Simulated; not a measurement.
## Computed against measured: atomisation enthalpy at 298 K

10 molecules of light elements (H to F); the atomisation enthalpy at 298 K in kJ/mol, computed less measured. Shapes, held fixed at every level: PBE0-D4/def2-TZVP. Flexible molecules stand in one conformer, not always the lowest. Thermal terms are harmonic and unscaled (PBE0-D4/def2-TZVP); the spin-orbit lowering of the free atoms is taken from their spectra. Programs: an electronic-structure code. Measured values: Active Thermochemical Tables, CRC Handbook of Chemistry and Physics.

Levels: A = HF/def2-TZVPP; B = B3LYP-D4/def2-TZVPP; C = CCSD(T)/def2-TZVPP; D = CCSD/def2-TZVPP.

| molecule | from tabulated heats | A | B | C | D |
| --- | --- | --- | --- | --- | --- |
| CF4 (tetrafluoromethane) | 1968 | -686 | -30 | -62 | -112 |
| HNO3 (peroxynitrous acid) | 1451 | -1048 | +6 | -89 | -180 |
| C2H3F3 (1,1,1-trifluoroethane) | 3070 | -900 | -12 | -75 | -130 |
| C3H2O3 (vinylene carbonate) | 3753 | -1342 | -37 | -154 | -257 |
| CH4N2O (urea) | 3029 | -1118 | +13 | -126 | -190 |
| C3H5N (isocyanoethane) | 3571 | -1048 | +4 | -111 | -172 |
| CH6N2 (methylhydrazine) | 2875 | -1013 | +24 | -100 | -145 |
| C4H7NO (SMILES CC1=NCCO1) | 5246 | -1596 | -2 | -159 | -255 |
| C5H7N (3-methylpyrrole) | 5513 | -1594 | +6 | -172 | -274 |
| C5H10 (trans-2-pentene) | 5796 | -1461 | +4 | -136 | -208 |

Which level does best on this set, which worst, and which err to one side?


```tsv
level	kind	mean error	mean absolute error	worst case
HF/def2-TZVPP	Hartree–Fock	-1180.6	1180.6	C4H7NO
B3LYP-D4/def2-TZVPP	global hybrid	-2.4	13.8	C3H2O3
CCSD(T)/def2-TZVPP	coupled cluster or CI	-118.4	118.4	C5H7N
CCSD/def2-TZVPP	coupled cluster or CI	-192.3	192.3	C5H7N
```

On this set B3LYP-D4/def2-TZVPP has the smallest mean absolute error and HF/def2-TZVPP the largest. HF/def2-TZVPP is too low in 10 of 10; CCSD(T)/def2-TZVPP is too low in 10 of 10; CCSD/def2-TZVPP is too low in 10 of 10. The heats of C2H3F3 come from older tables and can be uncertain by 10 kJ/mol or more. The tabulated value of CH4N2O is in doubt (older tables, estimates, or at odds with other calculations) and kept here. Over the 9 molecules whose values aren't doubted the mean absolute errors are A 1187.6; B 13.9; C 117.6; D 192.6. For HF/def2-TZVPP and CCSD(T)/def2-TZVPP the error grows with the size of the molecule. Hartree–Fock lacks correlation and underbinds. Correlated wave functions converge slowly with the basis. CCSD also lacks the triples, which bind further. T1 is large for HNO3 (0.025), so single-reference values are less sure there. The set is small.

B3LYP's lead over CCSD(T) reflects largely the slow basis-set convergence of the coupled-cluster values, while Hartree–Fock comes last because it lacks correlation, and CCSD trails CCSD(T) because it lacks the triples. Atomisation breaks electron pairs apart, so correlation missing from the molecule is only partly offset in the free atoms. The correlated wave-function methods must build the short-range cusp between electrons from orbital products, whereas B3LYP takes that correlation from a density functional fitted partly to thermochemistry. B3LYP's mean error of -2.4 still hides opposing deviations, from -37 for vinylene carbonate to +24 for methylhydrazine.

Size alone doesn't set the deficit: trans-2-pentene has the most atoms, yet CCSD(T) misses less there than in 3-methylpyrrole, probably because C–H bonds demand less correlation than a compact π system with a heteroatom. In peroxynitrous acid, triples roughly halve the CCSD error, a large effect for so small a molecule and consistent with its weak O–O bond and crowded lone pairs. The results don't support preferring B3LYP to CCSD(T) near the basis-set limit, where the coupled-cluster deficit should largely disappear.

Wall-clock times with 5 to 15 atoms in the input: B3LYP-D4/def2-TZVPP single point (10 runs), 0.55 to 6 s each; CCSD(T)/def2-TZVPP single point (10 runs), 4 s to 5 min each; PBE0-D4/def2-TZVP vibrational analysis (10 runs), 11 s to 3.7 min each. They ran on 2 to 4 threads of various Arm Neoverse and Intel Xeon processors (where recorded). Launch command of the longest: `dft run in.yaml --threads 4 --pin off --events-out ev --progress --plain --max-ram 10444MiB`. This isn't a like-for-like benchmark. Some hosts were shared, so the times are rough. The program was a development build.
